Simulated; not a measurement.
**41K NMR of the central transition in KCdF3**

Cell: a structure deposited in the COD, ions relaxed with PBE at fixed cell.

```cif
data_KCdF3
_symmetry_space_group_name_H-M 'Pnma'
_symmetry_Int_Tables_number 62
_cell_length_a 6.1030
_cell_length_b 8.6600
_cell_length_c 6.1030
_cell_angle_alpha 90.000
_cell_angle_beta 90.000
_cell_angle_gamma 90.000
loop_
_atom_site_label
_atom_site_type_symbol
_atom_site_symmetry_multiplicity
_atom_site_Wyckoff_symbol
_atom_site_fract_x
_atom_site_fract_y
_atom_site_fract_z
K K 4 c 0.0444 0.2500 0.9921
Cd Cd 4 b 0.0000 0.0000 0.5000
F9 F 4 c 0.4767 0.2500 0.0842
F13 F 8 d 0.2978 0.0438 0.7016
```

One atom of each set is listed.

The numbers come from a DFT calculation (r2SCAN, plane waves and PAW, scalar-relativistic, 500 eV cutoff, Γ-centred 4×3×4 k-points, Fermi–Dirac smearing 0.02 eV).

41K has I = 3/2 and Q = 73.40 mb (Pyykkö 2018); at 7.05 T its Larmor frequency is ν₀ = 7.7 MHz. Only the quadrupole interaction is simulated: positions count from each site's isotropic chemical shift, and shift anisotropy, dipolar and J coupling are left out.

Task: Simulate the second-order pattern (static powder, Gaussian broadening 3 kHz) of site K (8 F at 2.62–3.01 Å).

Result: The calculation gives C_Q = -2.38 MHz and η = 0.56, so ν_Q = 1.19 MHz and the centre of gravity lies at -2651 ppm (-20.4 kHz).

offset (kHz), height and a bar:
```
   -105.7          0 
   -101.5          0 
    -97.3          9 ###
    -93.1         31 #########
    -88.9         33 ##########
    -84.7         34 ##########
    -80.5         35 ###########
    -76.3         37 ###########
    -72.1         38 ###########
    -67.9         39 ############
    -63.6         41 ############
    -59.4         43 #############
    -55.2         45 #############
    -51.0         47 ##############
    -46.8         50 ###############
    -42.6         53 ################
    -38.4         58 #################
    -34.2         64 ###################
    -30.0         78 #######################
    -25.8         90 ###########################
    -21.6         73 ######################
    -17.4         66 ####################
    -13.2         63 ###################
     -9.0         61 ##################
     -4.8         61 ##################
     -0.6         61 ##################
      3.7         59 ##################
      7.9         52 ################
     12.1         58 #################
     16.3         71 #####################
     20.5        100 ##############################
     24.7         55 #################
     28.9         40 ############
     33.1         36 ###########
     37.3         33 ##########
     41.5         31 #########
     45.7         28 #########
     49.9          8 ##
     54.1          0 
     58.3          0
```

With ν_Q/ν₀ up to 0.15, terms beyond second order are no longer negligible.

Timing: the run behind this (20 atoms in its input) took 2.4 min of wall time on one thread of Arm Neoverse V1. Command: `dft run input.yaml --threads 1 --pin off --max-ram 3072MiB --backend cpu --events-out ev --progress --plain --runs-dir out`. The host was shared, so the time is rough. The program was a development build.
